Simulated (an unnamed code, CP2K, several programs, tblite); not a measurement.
Energy against volume for YP (zincblende), at fixed shape and fractional coordinates, computed by several methods (PBE and r2SCAN, where shown, with plane waves in the unnamed code); the cell shown is that of r2SCAN. The symmetry is F-43m (No. 216, cubic); conventional cell a = 6.290 Å, 31.10 Å³ an atom. Y is surrounded by 4 P at 2.72 Å; P is surrounded by 4 Y at 2.72 Å. The cell comes from a prototype generator: it can be a known phase or a hypothetical one. Spin polarisation is off. Energies count from each curve's lowest point; fits are third-order Birch-Murnaghan.

```cif
data_structure
_symmetry_space_group_name_H-M 'F-43m'
_symmetry_Int_Tables_number 216
_cell_length_a 6.2898
_cell_length_b 6.2898
_cell_length_c 6.2898
_cell_angle_alpha 90.000
_cell_angle_beta 90.000
_cell_angle_gamma 90.000
_cell_volume 248.83
loop_
_atom_site_label
_atom_site_type_symbol
_atom_site_symmetry_multiplicity
_atom_site_Wyckoff_symbol
_atom_site_fract_x
_atom_site_fract_y
_atom_site_fract_z
_atom_site_occupancy
Y1 Y 4 a 0.00000 0.00000 0.00000 1
P1 P 4 d 0.25000 0.25000 0.75000 1
```

Q: PBE, on the shape of its own relaxed cell, gives
```tsv
V (Å³/atom)	E (meV/atom)
29.238	21.48
30.171	5.10
31.104	0.00
32.037	4.68
32.970	17.84
```
What equilibrium volume and bulk modulus follow?

A: V₀ = 31.10 Å³ an atom and B₀ = 56 GPa.

light PBE (260 eV, its own mesh), on the shape of the cell shown:
```
V (Å³/atom)  E (meV/atom)
     28.616         41.23
     29.860         12.25
     31.104          0.00
     32.348          9.36
     33.593         32.12
     34.837         63.70
```
The points scatter about a smooth fit, as a low cutoff and a light mesh can make them, so no fit is quoted.

Q: PBE/DZVP (CP2K), on the shape of the cell shown, gives
```csv
V (Å³/atom),E (meV/atom)
27.372,92.70
29.238,19.82
31.104,0.00
32.970,19.97
34.837,69.73
```
What equilibrium volume and bulk modulus follow?

A: V₀ = 31.01 Å³ an atom and B₀ = 57 GPa.

GFN1-xTB (tblite), on the shape of the cell shown, as a cluster of 64 atoms at the zone centre:
```csv
V (Å³/atom),E (meV/atom)
27.372,68.95
29.238,20.26
31.104,0.00
32.970,5.93
34.837,33.37
```
This method gives a far smaller gap than DFT, or none.
The fit gives a pressure derivative B′ of 1.4, outside the usual 2 to 7: a trait of the method or a rough curve, so no modulus is quoted.

GFN2-xTB (tblite), on the shape of the cell shown, as a cluster of 64 atoms at the zone centre:
```tsv
V (Å³/atom)	E (meV/atom)
27.372	199.41
29.238	112.30
31.104	54.61
32.970	19.15
34.837	0.00
```
This method gives a far smaller gap than DFT, or none.
The lowest point is an end point, so the minimum isn't bracketed.

The runs are scalar-relativistic, without spin-orbit coupling.

Wall-clock times, where recorded: PBE single point in the unnamed code (11 runs, 2 atoms), 0.28 to 0.65 s each on 2 threads. They ran on Arm Neoverse V2. The hosts were shared, so the times are rough. The unnamed code was a development build.
